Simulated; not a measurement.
**Eigenvalues along a path: SnS (zincblende type)**

```
CELL_PARAMETERS angstrom
0.00000 3.17026 3.17026
3.17026 0.00000 3.17026
3.17026 3.17026 0.00000
ATOMIC_POSITIONS crystal
Sn 0.00000 0.00000 0.00000
S 0.25000 0.25000 0.25000
```

The cell comes from a relaxation on PAW files under the same functional, begun from a prototype that needn't be the stable phase.

All numbers are LDA results (scalar-relativistic) from the program, with a Γ-centred 13×13×13 k mesh, Fermi–Dirac smearing of 0.1 eV, no spin polarisation. Methods: LAPW: all electrons, basis error target 1 meV/atom.

Spin–orbit coupling is left out, which matters for the heavy atoms.

Path points, in fractions of the reciprocal vectors: Γ (0.000, 0.000, 0.000), X (-0.500, -0.500, 0.000), U (-0.375, -0.375, 0.250), K (-0.375, 0.000, 0.375), L (0.000, 0.000, 0.500), W (-0.500, -0.250, 0.250). The distance column jumps between branches of the path. Levels in eV from the Fermi level; bands 9 to 20, counted from the lowest band of the run. The gap is zero, the pressure 0.01 GPa.

```
# k(1/Å) point b9 b10 b11 b12 b13 b14 b15 b16 b17 b18 b19 b20
0.000 Γ -21.58 -21.58 -21.58 -21.56 -21.56 -13.52 -4.92 -2.68 -2.68 -2.68 1.68 1.68
0.142 - -21.59 -21.58 -21.58 -21.56 -21.56 -13.49 -5.17 -2.77 -2.77 -2.42 1.48 1.82
0.283 - -21.59 -21.58 -21.58 -21.56 -21.56 -13.38 -5.71 -3.00 -3.00 -1.88 1.06 2.21
0.425 - -21.59 -21.58 -21.58 -21.56 -21.56 -13.21 -6.31 -3.28 -3.28 -1.32 0.61 2.76
0.566 - -21.59 -21.58 -21.58 -21.56 -21.56 -13.01 -6.87 -3.56 -3.56 -0.91 0.26 3.39
0.708 - -21.60 -21.57 -21.57 -21.56 -21.56 -12.80 -7.34 -3.79 -3.79 -0.71 0.02 4.01
0.849 - -21.60 -21.57 -21.57 -21.56 -21.55 -12.65 -7.66 -3.93 -3.93 -0.66 -0.13 4.51
0.991 X -21.60 -21.57 -21.57 -21.56 -21.55 -12.59 -7.77 -3.98 -3.98 -0.65 -0.18 4.72
1.041 - -21.60 -21.57 -21.57 -21.56 -21.55 -12.59 -7.77 -4.00 -3.97 -0.63 -0.15 4.68
1.091 - -21.60 -21.57 -21.57 -21.56 -21.55 -12.59 -7.77 -4.06 -3.96 -0.59 -0.06 4.58
1.141 - -21.60 -21.57 -21.57 -21.56 -21.55 -12.59 -7.76 -4.15 -3.93 -0.55 0.10 4.44
1.191 - -21.60 -21.57 -21.57 -21.56 -21.56 -12.59 -7.75 -4.25 -3.90 -0.53 0.32 4.27
1.241 - -21.60 -21.57 -21.57 -21.56 -21.56 -12.59 -7.74 -4.35 -3.86 -0.51 0.59 4.08
1.291 - -21.60 -21.57 -21.57 -21.56 -21.56 -12.60 -7.73 -4.44 -3.81 -0.50 0.87 3.89
1.341 U -21.60 -21.57 -21.57 -21.56 -21.56 -12.61 -7.70 -4.50 -3.75 -0.51 1.16 3.68
1.948 K -21.60 -21.57 -21.57 -21.56 -21.56 -12.61 -7.70 -4.50 -3.75 -0.51 1.16 3.68
2.098 - -21.59 -21.58 -21.57 -21.56 -21.56 -12.67 -7.60 -4.55 -3.55 -0.60 1.86 3.02
2.248 - -21.59 -21.58 -21.58 -21.56 -21.56 -12.80 -7.37 -4.36 -3.31 -0.83 2.27 2.40
2.399 - -21.59 -21.58 -21.58 -21.56 -21.56 -12.98 -6.98 -3.99 -3.09 -1.18 1.87 2.47
2.549 - -21.59 -21.58 -21.58 -21.56 -21.56 -13.19 -6.44 -3.53 -2.90 -1.60 1.55 2.13
2.699 - -21.59 -21.58 -21.58 -21.56 -21.56 -13.36 -5.80 -3.09 -2.77 -2.04 1.46 1.88
2.849 - -21.58 -21.58 -21.58 -21.56 -21.56 -13.48 -5.20 -2.78 -2.70 -2.47 1.57 1.73
2.999 Γ -21.58 -21.58 -21.58 -21.56 -21.56 -13.52 -4.92 -2.68 -2.68 -2.68 1.68 1.68
3.122 - -21.58 -21.58 -21.58 -21.56 -21.56 -13.49 -5.12 -2.71 -2.71 -2.55 1.63 1.73
3.244 - -21.59 -21.58 -21.58 -21.56 -21.56 -13.41 -5.58 -2.80 -2.80 -2.32 1.60 1.89
3.367 - -21.59 -21.58 -21.58 -21.56 -21.56 -13.29 -6.12 -2.91 -2.91 -2.15 1.76 2.08
3.490 - -21.59 -21.58 -21.58 -21.56 -21.56 -13.14 -6.65 -3.03 -3.03 -2.11 2.13 2.24
3.612 - -21.59 -21.58 -21.58 -21.56 -21.56 -12.99 -7.10 -3.13 -3.13 -2.15 2.34 2.34
3.735 - -21.59 -21.58 -21.58 -21.56 -21.56 -12.88 -7.39 -3.19 -3.19 -2.19 2.39 2.39
3.857 L -21.59 -21.58 -21.58 -21.56 -21.56 -12.84 -7.50 -3.21 -3.21 -2.21 2.40 2.40
3.958 - -21.59 -21.58 -21.58 -21.56 -21.56 -12.83 -7.50 -3.44 -3.24 -1.95 2.33 2.47
4.058 - -21.59 -21.58 -21.58 -21.56 -21.56 -12.80 -7.52 -3.83 -3.33 -1.48 2.17 2.63
4.158 - -21.59 -21.58 -21.58 -21.56 -21.56 -12.75 -7.54 -4.15 -3.47 -1.00 2.02 2.64
4.258 - -21.59 -21.58 -21.57 -21.56 -21.56 -12.69 -7.59 -4.37 -3.66 -0.58 1.92 2.44
4.358 - -21.59 -21.58 -21.57 -21.56 -21.56 -12.63 -7.65 -4.45 -3.87 -0.24 1.90 2.21
4.458 - -21.59 -21.58 -21.57 -21.56 -21.56 -12.59 -7.70 -4.42 -4.09 -0.01 1.91 2.03
4.558 W -21.59 -21.58 -21.57 -21.56 -21.56 -12.58 -7.72 -4.32 -4.24 0.08 1.90 1.99
4.629 - -21.59 -21.58 -21.57 -21.56 -21.56 -12.58 -7.72 -4.31 -4.23 0.04 1.46 2.45
4.700 - -21.60 -21.58 -21.57 -21.56 -21.56 -12.58 -7.73 -4.26 -4.20 -0.07 1.01 2.97
4.770 - -21.60 -21.57 -21.57 -21.56 -21.56 -12.58 -7.74 -4.20 -4.15 -0.21 0.62 3.48
4.841 - -21.60 -21.57 -21.57 -21.56 -21.56 -12.59 -7.75 -4.12 -4.09 -0.37 0.29 3.95
4.912 - -21.60 -21.57 -21.57 -21.56 -21.55 -12.59 -7.76 -4.05 -4.03 -0.52 0.04 4.35
4.983 - -21.60 -21.57 -21.57 -21.56 -21.55 -12.59 -7.77 -4.00 -3.99 -0.61 -0.12 4.62
5.054 X -21.60 -21.57 -21.57 -21.56 -21.55 -12.59 -7.77 -3.98 -3.98 -0.65 -0.18 4.72
```

The run behind this (2 atoms in its input) took 37 s (wall time) on one thread of Arm Neoverse V2, with a peak memory of 0.35 GiB. Command: `dft run input.yaml --threads 1 --pin off --max-ram 2048MiB --backend cpu --events-out ev --progress --plain --runs-dir out`. The host was shared, so the time is rough. The program was a development build.
